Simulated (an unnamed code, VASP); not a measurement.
# Cross-check of CdSe between VASP and the unnamed code, part 2 of 2

Wanted: the spread between two codes on one cell, functional and k mesh. The cell is taken from a series of runs on this material, whose earlier steps may have relaxed, scaled, displaced or heated it; both programs get it as it stands.

VASP 6.6.1 and the unnamed code.

So far: Starting point; VASP: relaxation of cell and atoms, PBEsol.

### Step 3. The unnamed code: relaxation of cell and atoms, PBEsol

Level of this step: the unnamed code beside VASP: Kohn-Sham DFT, plane waves, PBEsol (unnamed code).

The unnamed code runs on its PAW soft_1 files.

The same cell, functional, mesh and smearing now go to the unnamed code.

input.yaml

```yaml
crystal:
  lattice:
    - [8.6139228, 0.0, 0.0]
    - [-4.3069614, 7.45987597, 0.0]
    - [0.0, 0.0, 6.98735759]
  atoms:
    - { symbol: Cd, position: [0.16666667, 0.33333333, 0.0] }
    - { symbol: Cd, position: [0.33333333, 0.16666667, 0.5] }
    - { symbol: Cd, position: [0.16666667, 0.83333333, 0.0] }
    - { symbol: Cd, position: [0.33333333, 0.66666667, 0.5] }
    - { symbol: Cd, position: [0.66666667, 0.33333333, 0.0] }
    - { symbol: Cd, position: [0.83333333, 0.16666667, 0.5] }
    - { symbol: Cd, position: [0.66666667, 0.83333333, 0.0] }
    - { symbol: Cd, position: [0.83333333, 0.66666667, 0.5] }
    - { symbol: Se, position: [0.33333333, 0.16666667, 0.12335304] }
    - { symbol: Se, position: [0.16666667, 0.33333333, 0.62335304] }
    - { symbol: Se, position: [0.33333333, 0.66666667, 0.12335304] }
    - { symbol: Se, position: [0.16666667, 0.83333333, 0.62335304] }
    - { symbol: Se, position: [0.83333333, 0.16666667, 0.12335304] }
    - { symbol: Se, position: [0.66666667, 0.33333333, 0.62335304] }
    - { symbol: Se, position: [0.83333333, 0.66666667, 0.12335304] }
    - { symbol: Se, position: [0.66666667, 0.83333333, 0.62335304] }
kpoints:
  mp_grid: { grid: [4, 4, 4] }
scf:
  occupations: { method: fermi_dirac, width: 0.02 }
hamiltonian:
  xc: pbesol
  pseudopotentials: { kind: paw, paw: { folder: soft_1 }, xc_functional: pbe }
basis:
  ecutwfc: 600
output:
  forces: true
  stress: true
relax:
  f_tol: 0.005
  max_steps: 70
  cell: { stress_tol: 0.02, p_target: 0 }
```

Command:

```
dft run input.yaml --threads 4 --pin off --max-ram 10240MiB --backend cpu --events-out ev --progress --plain --runs-dir out
```

Numbers of over 12 decimals in the logs are rounded to 6 here.

The log of the run:

```text
Engine: dft, aarch64-unknown-linux-gnu
Pseudopotentials: kind: paw
Pseudopotential: Cd, paw, valence charge 20, recommended cutoff 420 eV (normal), soft_1/Cd.paw
Pseudopotential: Se, paw, valence charge 16, recommended cutoff 420 eV (normal), soft_1/Se.paw
Functional definition: PBEsol
  exchange = pbesol_x
  correlation = pbesol_c
Crystal: 16 atoms, lattice volume = 448.999 Å³
Basis set: ecut = 600 eV, 15003 PW (Γ), exchange–correlation on 144×144×120 points (8 copies of the dense FFT grid, shifted against one another)
Bands: 173, of which v1, the nominal top of the filled ones, is band 144 counted from 1 (143 counted from 0)
Symmetry: 48 space group operations
Space group: P63mc (ITA 186), of the structure as read, at distance tolerance 7.7e-5 Å
k-points: 12 of 64 (time reversal used)
Non-local potential: Cd, projectors of the file, l = 0: 3, l = 1: 2, l = 2: 2, l = 3: 1
Non-local potential: Se, projectors of the file, l = 0: 2, l = 1: 2, l = 2: 3, l = 3: 1
PAW form: soft (Blöchl's): semilocal exchange-correlation on the pseudo side does not see the compensation charge
PAW frozen core: Cd, regenerated for the run's functional, and the local potential with it (the file was generated under x = pbe(κ = 0.804, μ = 0.219515), c = pbe(β = 0.066725))
PAW frozen core: Se, regenerated for the run's functional, and the local potential with it (the file was generated under x = pbe(κ = 0.804, μ = 0.219515), c = pbe(β = 0.066725))
PAW one-centre angular grid: Cd, 590 points (default); XC on 64 Gauss nodes
PAW one-centre angular grid: Se, 590 points (default); XC on 64 Gauss nodes
Initial density: superposition of atomic densities (chi_scale 0.1, normalization cell, long waves kept (reshape's long-wave potential 0.00 eV rms))
Initial wavefunctions: pseudopotential atomic-orbital guess
Functional: x = pbesol(κ = 0.804, μ = 0.123457), c = pbesol(β = 0.046)
SCF iter   1: F=—  HF=-108880.155103 eV  |F-HF|=—  |Δ(HF+E_count)|=         —  Δρ=4.91e-2  dr2=1.10e1  ethr=3.10e-3  ⟨swp⟩=5.8  Hψ=7125  notcnv=0  defer=20
preconditioner: auto → Resta (q_TF=auto, 2.534 Å⁻¹)  ε∞=3.8  [insulator: Δε(μ)=0.246 eV  Ē_g=12.503 eV  σ=0.020 eV  W_gap=1.00  n_scr=136 (ndim 8)  ℏωp=21.0 eV  f_vac=0.162  D(μ)=0.01/eV (n_scr^D=0)  ε∞_Penn≈3.8]
SCF iter   2: F=—  HF=-108876.343133 eV  |F-HF|=—  |Δ(HF+E_count)|=    3.81e0  Δρ=1.84e-2  dr2=1.13e0  ethr=3.10e-3  ⟨swp⟩=3.0  Hψ=3303  notcnv=0  defer=263
SCF iter   3: F=—  HF=-108875.917063 eV  |F-HF|=—  |Δ(HF+E_count)|=   4.26e-1  Δρ=7.82e-3  dr2=1.84e-1  ethr=3.93e-4  ⟨swp⟩=2.8  Hψ=3161  notcnv=0  defer=263
SCF iter   4: F=—  HF=-108875.873342 eV  |F-HF|=—  |Δ(HF+E_count)|=   4.37e-2  Δρ=1.14e-3  dr2=1.25e-2  ethr=6.38e-5  ⟨swp⟩=2.7  Hψ=4063  notcnv=0  defer=263
SCF iter   5: F=—  HF=-108875.874462 eV  |F-HF|=—  |Δ(HF+E_count)|=   1.12e-3  Δρ=5.83e-4  dr2=1.85e-3  ethr=4.34e-6  ⟨swp⟩=2.0  Hψ=3242  notcnv=0  defer=263
SCF iter   6: F=—  HF=-108875.875241 eV  |F-HF|=—  |Δ(HF+E_count)|=   7.78e-4  Δρ=2.35e-4  dr2=4.02e-4  ethr=6.43e-7  ⟨swp⟩=2.0  Hψ=3157  notcnv=0  defer=263
SCF iter   7: F=—  HF=-108875.875862 eV  |F-HF|=—  |Δ(HF+E_count)|=   6.22e-4  Δρ=4.59e-5  dr2=1.28e-5  ethr=1.40e-7  ⟨swp⟩=2.0  Hψ=2677  notcnv=0  defer=263
SCF iter   8: F=—  HF=-108875.875774 eV  |F-HF|=—  |Δ(HF+E_count)|=   8.76e-5  Δρ=9.54e-6  dr2=5.52e-7  ethr=4.45e-9  ⟨swp⟩=2.0  Hψ=3157  notcnv=0  defer=263
SCF iter   9: F=-108875.875776 eV  HF=-108875.875776 eV  |F-HF|=4.68e-8  |Δ(HF+E_count)|=   1.58e-6  Δρ=1.92e-6  dr2=2.71e-8  ethr=3.47e-11  ⟨swp⟩=4.0  Hψ=6444  notcnv=0
SCF 1 converged in 9 iterations: F = -108875.875776 eV  dr2 = 2.71e-8
  greatest PAW one-centre occupation: 1.000 electrons in one spin orbital (limit 2), on the Cd atom at site 7 (counted from 0), in its partial waves of l = 0
relax step   1: F+E_penalty+E_count = -108875.87577612 eV  Δ(F+E_penalty+E_count) = +0.000e0 eV  max|allowed force component| = 1.246e-2 eV/Å  Δτ_max = 0.0000 Å  P = +0.134 GPa  Ω = 448.999 Å³  (9 SCF iters, dr2 threshold 1.00e-7 eV, accepted)
[...]
relax step   2: F+E_penalty+E_count = -108875.87763276 eV  Δ(F+E_penalty+E_count) = -1.857e-3 eV  max|allowed force component| = 5.486e-3 eV/Å  Δτ_max = 0.0032 Å  P = -0.074 GPa  Ω = 450.782 Å³  energy of the carried Pulay correction = -3.620e-5 eV  (5 SCF iters, dr2 threshold 3.33e-7 eV, accepted)
[...]
relax step   3: F+E_penalty+E_count = -108875.87783956 eV  Δ(F+E_penalty+E_count) = -2.068e-4 eV  max|allowed force component| = 1.350e-3 eV/Å  Δτ_max = 0.0001 Å  P = -0.001 GPa  Ω = 450.143 Å³  energy of the carried Pulay correction = -2.326e-5 eV  (5 SCF iters, dr2 threshold 3.51e-8 eV, accepted)
[...]
relax step   4: F+E_penalty+E_count = -108875.87786420 eV  Δ(F+E_penalty+E_count) = -2.463e-5 eV  max|allowed force component| = 1.352e-3 eV/Å  Δτ_max = 0.0000 Å  P = -0.001 GPa  Ω = 450.143 Å³  stress off target by 4.78e-3 GPa  SCF on the basis re-selected at this cell (its energy is not comparable with the rows above)  (6 SCF iters)
basis re-selected at this cell: Δ(F+E_penalty+E_count) = -2.463e-5 eV, ΔP = -0.000 GPa vs the last step (what re-selecting the basis moved, of the pressure what is left beyond the Pulay correction that the steps carried, after the strain that the cell walked since its last selection, with what the two solves' SCF thresholds leave and, on support functions, any second-order correction that the steps lacked; it is no m [...]
SCF converged after 6 iterations
Free energy (F): -108875.877864 eV
Harris-Foulkes:  -108875.877864 eV  (|F-HF|=1.46e-11)
Internal energy: -108875.877864 eV  (E = F + TS)
E sigma→0 (E₀):  -108875.877864 eV
Entropy (-TS):   -0.000000 eV (-0.000 meV/atom)
Fermi energy:    7.439205 eV
--- Per-component energies (eV) ---
  E_band       = -7211.524299
  E_kinetic    = 4411.663570
  E_local      = -53114.443823  (includes V_loc(G=0)·N_el)
  E_nonlocal   = -1836.274010
  E_hartree    = 25791.846503
  E_xc         = -1919.502688
  E_vxc        = -2286.776118  (∫ρ·V_xc dr)
  E_paw        = -48929.013102  (= ΣΔE_a)
  E_vpaw       = -5969.386448  (= ΣTr[D̂ρ^β])
  E_aug_tail   = -0.000611  (compensation charges beyond the density's cutoff)
  E_ewald      = -33290.957004
  E_core_change = 10.803301  (= ΣΔE_core)
  E_smearing   = -0.000000  (= −TS)
  E_closure    = 0.000000  (closes the sum)
  Σ components = -108875.877864   (vs F -108875.877864, Δ=0.00e0)
--- Forces (eV/Å), atoms counted from 1 ---
  atom   1  Cd     0.00000000    -0.00000000    -0.00135210
  atom   2  Cd     0.00000000     0.00000000    -0.00135210
  atom   3  Cd    -0.00000000    -0.00000000    -0.00135210
  atom   4  Cd     0.00000000     0.00000000    -0.00135210
  atom   5  Cd     0.00000000    -0.00000000    -0.00135210
  atom   6  Cd     0.00000000     0.00000000    -0.00135210
  atom   7  Cd     0.00000000    -0.00000000    -0.00135210
  atom   8  Cd    -0.00000000     0.00000000    -0.00135210
  atom   9  Se    -0.00000000     0.00000000     0.00135211
  atom  10  Se     0.00000000    -0.00000000     0.00135211
  atom  11  Se    -0.00000000    -0.00000000     0.00135211
  atom  12  Se    -0.00000000    -0.00000000     0.00135211
  atom  13  Se    -0.00000000     0.00000000     0.00135211
  atom  14  Se    -0.00000000    -0.00000000     0.00135211
  atom  15  Se    -0.00000000     0.00000000     0.00135211
  atom  16  Se    -0.00000000    -0.00000000     0.00135211
  max |Σ_I F_I| component: 1.09e-7 eV/Å
--- Stress (GPa, compression-positive) ---
        0.001493       0.000000       0.000000
        0.000000       0.001493      -0.000000
        0.000000       0.000000      -0.004777
  P = ⅓ Tr σ = -0.0006 GPa (-0.006 kbar)
--- Relaxed structure (3 steps of the walk, 3 accepted, 1 SCFs on fresh bases) ---
  F+E_penalty+E_count = -108875.87786420 eV   max|allowed force component| = 1.352e-3 eV/Å   (the final SCF, on the basis selected at the relaxed cell)
  cell:  # Å, volume = 450.1433 Å³
    - [8.604170, 0, 7.107887695995912e-18]
    - [-4.302085, 7.451430, -3.5539438479979545e-18]
    - [5.765706774727528e-18, 0, 7.021053]
  atoms:
    - { symbol: Cd, position: [0.166667, 0.333333, -0.000443841] }
    - { symbol: Cd, position: [0.333333, 0.166667, 0.499556] }
    - { symbol: Cd, position: [0.166667, 0.833333, -0.000443841] }
    - { symbol: Cd, position: [0.333333, 0.666667, 0.499556] }
    - { symbol: Cd, position: [0.666667, 0.333333, -0.000443841] }
    - { symbol: Cd, position: [0.833333, 0.166667, 0.499556] }
    - { symbol: Cd, position: [0.666667, 0.833333, -0.000443841] }
    - { symbol: Cd, position: [0.833333, 0.666667, 0.499556] }
    - { symbol: Se, position: [0.333333, 0.166667, 0.123797] }
    - { symbol: Se, position: [0.166667, 0.333333, 0.623797] }
    - { symbol: Se, position: [0.333333, 0.666667, 0.123797] }
    - { symbol: Se, position: [0.166667, 0.833333, 0.623797] }
    - { symbol: Se, position: [0.833333, 0.166667, 0.123797] }
    - { symbol: Se, position: [0.666667, 0.333333, 0.623797] }
    - { symbol: Se, position: [0.833333, 0.666667, 0.123797] }
    - { symbol: Se, position: [0.666667, 0.833333, 0.623797] }
```

Together with a second run for the bands and any earlier pass of the relaxation (not shown), it took 4.7 min on 4 threads of Arm Neoverse V1, shared host.

### Step 4. Comparison

Known differences besides the potentials themselves: the data sets hold 288 valence electrons in the unnamed code (on its PAW soft_1 files) and 144 in VASP; the cutoff is 600 eV in the unnamed code and 500 eV in VASP; the unnamed code makes its cores anew for this functional, VASP keeps those of its PBE data sets; the unnamed code adds a Pulay correction to the stress that steers its cell, VASP none. Total energies have different zeros and are not compared.

The two programs side by side:

| quantity | unnamed code | VASP | difference |
| --- | --- | --- | --- |
| volume (Å³) | 450.14 | 453.00 | -0.63 % |
| edge a after relaxation, in the typed setting (Å) | 8.604 | 8.623 | -0.22 % |
| edge c after relaxation, in the typed setting (Å) | 7.021 | 7.035 | -0.20 % |

### Step 5. Outcome

- difference in volume (relaxation of cell and atoms, PBEsol): -0.63 %

The difference in volume is -0.63 % (relaxation of cell and atoms, PBEsol), within the 1.2 % picked in this series as the mark of a large difference, as far as the stopping tolerances let one tell. The data sets hold unlike numbers of valence electrons (288 in the unnamed code and 144 in VASP), so part of the differences may come from the potentials. How closely two codes agree says nothing of how well the functional describes the real material.

[Lines on the potential files, build, host, timing and source positions are cut from VASP's logs without a mark.]

[Logs are printed without paths, hosts, clocks, repeated set-up lines and the standing remarks that a program may print on its own settings, such as how far it seeks lower states.]

[Hosts, paths, dates, database ids (printed as entryN), source tags and the programs' standing remarks are cut or masked in the printed files.]

[VASP runs that did not converge can be left out without a line of their own.]
